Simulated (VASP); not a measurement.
# Si: ion-clamped dielectric tensor

Si, Fd-3m (no. 227), 2 atoms in the cell. LDA, ion-clamped dielectric tensor and Born charges; PAW potentials Si (LDA set).

Geometry: relaxed with this functional.

## Input

INCAR:
```
SYSTEM = Si
PREC = Accurate
ENCUT = 390
EDIFF = 1E-8
ISMEAR = 0
SIGMA = 0.02
LREAL = .FALSE.
LASPH = .TRUE.
ALGO = Normal
NELM = 120
LWAVE = .FALSE.
LCHARG = .FALSE.
GGA = CA
LEPSILON = .TRUE.
KPAR = 2
```

KPOINTS:
```
Automatic mesh
0
Gamma
  16 16 16
  0 0 0
```

POSCAR:
```
Si
1.0
    0.0000000000      2.7014383423      2.7014383423
    2.7014383423      0.0000000000      2.7014383423
    2.7014383423      2.7014383423      0.0000000000
Si
2
Direct
    0.5000000000      0.5000000000      0.5000000000
    0.7500000000      0.7500000000      0.7500000000
```

Commands:
```
cat potpaw_LDA.64/Si/POTCAR > POTCAR
mpirun -np 2 vasp_std > vasp.out
```

## Result

- Ion-clamped dielectric constant, mean: 13.29
- Refractive index at zero frequency, mean: 3.65

Ion-clamped dielectric tensor:

|  | x | y | z |
|---|---|---|---|
| x | 13.29 | 0.00 | -0.00 |
| y | 0.00 | 13.29 | -0.00 |
| z | -0.00 | 0.00 | 13.29 |

Born effective charges (e):

| atom | xx | yy | zz | largest off-diagonal |
|---|---|---|---|---|
| Si1 | -0.00 | -0.00 | -0.00 | 0.00 |
| Si2 | 0.00 | 0.00 | 0.00 | 0.00 |

Limits: the cell was relaxed beforehand at a higher cutoff and on a dense mesh; whether these settings would do for relaxing it wasn't tried.

VASP 6.6.1 took 363 s on 2 cores (AMD EPYC 7R43 (Zen 3)), a shared host.
